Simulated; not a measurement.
Level of theory: DFT PBE, scalar-relativistic, plane waves, PAW. All cells share a 420 eV cutoff and Γ-centred k meshes spaced at most about 0.3 Å⁻¹ (about 0.25 or finer for metals, 2π included). No spin polarisation in the final relaxations.

Each of these unrelaxed guesses is relaxed in cell and atoms within its symmetry. A guess keeps its type if space group and coordination stay and the shape of the cell changes little (axis ratios within about 15 %, angles within 6°); the volume may change.

1. Mg5Se

```
Mg Se
1.0
     0.00000    3.79829    3.79829
     3.79829    0.00000    3.79829
     3.79829    3.79829    0.00000
Mg Se
5 1
Direct
  0.12500 0.62500 0.62500
  0.62500 0.62500 0.62500
  0.62500 0.12500 0.62500
  0.62500 0.62500 0.12500
  0.25000 0.25000 0.25000
  0.00000 0.00000 0.00000
```

2. Mg3CF2

```
Mg C F
1.0
     4.87359    0.00000    0.00000
    -2.43680    4.22066    0.00000
     0.00000    0.00000    5.05183
Mg C F
3 1 2
Direct
  0.50000 0.50000 0.00000
  0.50000 0.00000 0.00000
  0.00000 0.50000 0.00000
  0.00000 0.00000 0.50000
  0.33333 0.66667 0.19000
  0.66667 0.33333 0.81000
```

3. Zn2CdO3

```
Zn Cd O
1.0
     3.36051    0.00000    0.00000
    -1.68025    2.91029    0.00000
     0.00000    0.00000    8.23153
Zn Cd O
2 1 3
Direct
  0.00000 0.00000 0.00000
  0.66667 0.33333 0.33333
  0.33333 0.66667 0.66667
  0.33333 0.66667 0.91667
  0.66667 0.33333 0.58333
  0.00000 0.00000 0.25000
```

4. Mg5Se

```
Mg Se
1.0
    -3.16471    3.16471    3.16429
     3.16471   -3.16471    3.16429
     3.16471    3.16471   -3.16429
Mg Se
5 1
Direct
  0.50000 0.84631 0.34631
  0.50000 0.15369 0.65369
  0.84631 0.50000 0.34631
  0.15369 0.50000 0.65369
  0.50000 0.50000 0.00000
  0.00000 0.00000 0.00000
```

Problem. Which guesses survive the relaxation?

Solution. Guesses 1 and 3 keep their type.

```json
{"guess": "1", "kept": "yes", "start group": "F-43m", "end group": "F-43m", "V start (Å³/atom)": "18.3", "V end": "23.5", "b/a and c/a, end over start": "1.00, 1.00", "nearest neighbours start": "Mg 6/16, Se 16", "nearest neighbours end": "Mg 6/16, Se 16"}
{"guess": "2", "kept": "no", "start group": "P-3m1", "end group": "P-3m1", "V start (Å³/atom)": "17.3", "V end": "16.4", "b/a and c/a, end over start": "1.00, 0.53", "nearest neighbours start": "C 18, F 3, Mg 2", "nearest neighbours end": "C 20, F 3, Mg 2"}
{"guess": "3", "kept": "yes", "start group": "P3m1", "end group": "P3m1", "V start (Å³/atom)": "13.4", "V end": "13.7", "b/a and c/a, end over start": "1.00, 1.02", "nearest neighbours start": "Cd 4, O 4, Zn 4", "nearest neighbours end": "Cd 4, O 4, Zn 4"}
{"guess": "4", "kept": "no", "start group": "I4/mmm", "end group": "I4/mmm", "V start (Å³/atom)": "21.1", "V end": "33.7", "b/a and c/a, end over start": "1.00, 0.53", "nearest neighbours start": "Mg 2/4, Se 10", "nearest neighbours end": "Mg 2/6, Se 2"}
```

Neighbours count within 15 % of an atom's shortest distance; end groups are read at 0.02 Å (0.05 Å in metals).

C stands nearly free of neighbours here, and without spin polarisation the energy of such atoms comes out too high. A magnetic state wasn't ruled out in cells without spin, among them Mg3CF2 P-3m1. Cells relaxed within their symmetry can be saddle points.

In counts of neighbours, a slash parts the counts of unlike sites.

Time and hardware: 4 of the runs behind this (PBE cell relaxation; inputs of 6 atoms) took 71 s to 3.7 min of wall time each, on one thread of various AMD EPYC and Arm Neoverse processors. Launch command: `dft run input.yaml --threads 1 --pin off --max-ram 2560MiB --backend cpu --events-out ev --progress --plain --runs-dir out`. The hosts were shared with other jobs. The program was a development build.
